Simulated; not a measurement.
# TlS (GaSe-type monolayer): the band gap by level of theory

All numbers come from a plane-wave code. Non-magnetic throughout. Whether this structure exists isn't addressed.

Structure: a free-standing GaSe-type monolayer of TlS, at its r2SCAN minimum. The sheet's in-plane cell has a = 4.001 Å, b = 4.001 Å (γ = 120.0°), and its outermost atoms lie 5.26 Å apart along the normal. Tl is surrounded by 3 S at 2.61 Å and 1 Tl at 2.85 Å; S is surrounded by 3 Tl at 2.61 Å.

```xyz
4
Lattice="4.0009 0.0000 0.0000 -2.0004 3.4649 0.0000 0.0000 0.0000 33.6548" Properties=species:S:1:pos:R:3 pbc="T T F"
Tl    0.0000    2.3099   12.4226
Tl    0.0000    2.3099    9.5774
S     2.0004    1.1550   13.6318
S     2.0004    1.1550    8.3682
```
Periodic in the plane only; c spans the vacuum.

Relaxed lattice by functional, symmetry kept:
```
functional   k mesh  a (Å)  thickness (Å)
       PBE  12×12×1  4.074           5.29
    r2SCAN    6×6×1  4.001           5.26
    PBEsol    6×6×1  3.967           5.26
       LDA    6×6×1  3.915           5.22
```

Gaps on the r2SCAN cell, each the least over its mesh and the special points:
```json
{"level": "LDA", "k mesh": "12×12×1", "gap (eV)": "0.71", "kind": "indirect", "edges": "K–Γ (0.75) → Γ", "least direct gap (eV)": "0.80"}
{"level": "PBE", "k mesh": "12×12×1", "gap (eV)": "0.82", "kind": "indirect", "edges": "K–Γ (0.75) → Γ", "least direct gap (eV)": "0.89"}
{"level": "PBE+SOC", "k mesh": "12×12×1", "gap (eV)": "0.83", "kind": "indirect", "edges": "K–Γ (0.75) → Γ", "least direct gap (eV)": "0.90"}
{"level": "r2SCAN", "k mesh": "12×12×1", "gap (eV)": "1.03", "kind": "indirect", "edges": "K–Γ (0.75) → Γ", "least direct gap (eV)": "1.09"}
{"level": "HSE06", "k mesh": "6×6×1", "gap (eV)": "1.42", "kind": "indirect", "edges": "K–Γ (0.75) → Γ", "least direct gap (eV)": "1.48"}
{"level": "HSE06+SOC", "k mesh": "6×6×1", "gap (eV)": "1.44", "kind": "indirect", "edges": "K–Γ (0.75) → Γ", "least direct gap (eV)": "1.49"}
{"level": "PBE0", "k mesh": "6×6×1", "gap (eV)": "2.05", "kind": "indirect", "edges": "K–Γ (0.75) → Γ", "least direct gap (eV)": "2.12"}
```
PBE, PBE+SOC, HSE06+SOC: smearing of 0.02 eV; the others have fixed occupations.
Wave cutoffs: 420 eV, 500 eV (r2SCAN).
Points off the special ones are mesh points or PBE's searched band edges, reused at the other levels.

The HSE06 gap is indirect, 1.42 eV (K–Γ (0.75 of the way from K) to Γ), below the direct gap of 1.48 eV at Γ. Spin-orbit coupling changes the PBE gap by +0.01 eV, to 0.83 eV. Spin-orbit coupling changes the HSE06 gap by +0.02 eV, to 1.44 eV.

r2SCAN covers 35 % of the step from PBE to HSE06. For gaps to 0.1 eV, spin-orbit coupling (up to 0.02 eV here) can be left out. All these functionals give a gap of the same kind, indirect.

Only the levels marked +SOC include spin-orbit coupling.

The meshes of the hybrids are coarse, so their gaps aren't converged to the digits shown.
